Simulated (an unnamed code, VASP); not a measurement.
# CuO in VASP and in the unnamed code

Contents of INCAR:

```
SYSTEM = CuO
PREC = Accurate
ENCUT = 520
EDIFF = 1E-6
ISMEAR = -1
SIGMA = 0.05
LREAL = .False.
LASPH = .True.
NELM = 100
ALGO = Normal
ISIF = 2
LWAVE = .False.
LCHARG = .True.
GGA = PE
LELF = .True.
LVHAR = .True.
NBANDS = 25
```

Contents of KPOINTS:

```
Automatic mesh
0
Gamma
  8 8 6
  0 0 0
```

Contents of POSCAR:

```
CuO
1.0
    3.4891670480      0.0000000000      0.0000000000
    0.0000000000      3.4891670480      0.0000000000
    0.0000000000      0.0000000000      4.3440211544
Cu O
2 2
Direct
    0.0000000000      0.5000000000      0.0000000000
    0.5000000000      0.0000000000      0.5000000000
    0.0000000000      0.0000000000      0.2500000000
    0.0000000000      0.0000000000      0.7500000000
```

input.yaml

```yaml
crystal:
  lattice:
    - [3.489167048, 0.0, 0.0]
    - [0.0, 3.489167048, 0.0]
    - [0.0, 0.0, 4.3440211544]
  atoms:
    - { symbol: Cu, position: [0.0, 0.5, 0.0] }
    - { symbol: Cu, position: [0.5, 0.0, 0.5] }
    - { symbol: O, position: [0.0, 0.0, 0.25] }
    - { symbol: O, position: [0.0, 0.0, 0.75] }
hamiltonian:
  xc: pbe
  pseudopotentials: { kind: paw }
kpoints:
  mp_grid: { grid: [8, 8, 6] }
scf:
  occupations: { method: fermi_dirac, width: 0.05 }
output:
  forces: true
  stress: true
  eigenvalues: true
  write_density: true
  write_potential: true
  elf: true
  volumetric_format: npy
```

Measurements of this composition are mostly on another form, of space group No. 15.

Alike in both runs: task single point; functional PBE; k mesh 8 × 8 × 6; occupations fermi-dirac, width 0.05 eV; no spin polarisation.

|  | VASP | unnamed code |
| --- | --- | --- |
| version | VASP 6.6.1 | unnamed code |
| potentials or method | VASP PAW PBE potentials, release 64 (Cu, O) | unnamed-code PAW |
| plane-wave cutoff (eV) | 520 | 420 |
| valence electrons in the cell | 34 | 50 |

VASP gave:

```
gap on the k mesh at the Fermi level (eV)       : none
pressure (GPa)                                  : -8.3
largest component of the traceless stress (GPa) : 20.50
```

Question: Which values does the unnamed code return?

Answer: gap on the k mesh at the Fermi level (eV): none; pressure (GPa): -8.5; largest component of the traceless stress (GPa): 20.92.

A gap of «none» marks a metal or a gap that the smearing closes. The two sets of potentials don't hold the same shells in valence.

Caveats: the run has no spin polarisation; semilocal functionals often make such compounds metallic where correlation or magnetic order opens a gap, which also shifts bond lengths; the pressure holds a Pulay correction of +0.6 GPa for the finite cutoff (unnamed code).

Time and hardware:

- unnamed code: 5.4 s of wall time on 2 threads of an AMD EPYC (Zen 3), started by `dft run input.yaml --threads 2 --pin off --max-ram 5632MiB --backend cpu --events-out ev --progress --plain --runs-dir out`.

Each time is that of a single run on a shared host, so it is rough. A run may also have computed things that aren't shown. The unnamed code was a development build.
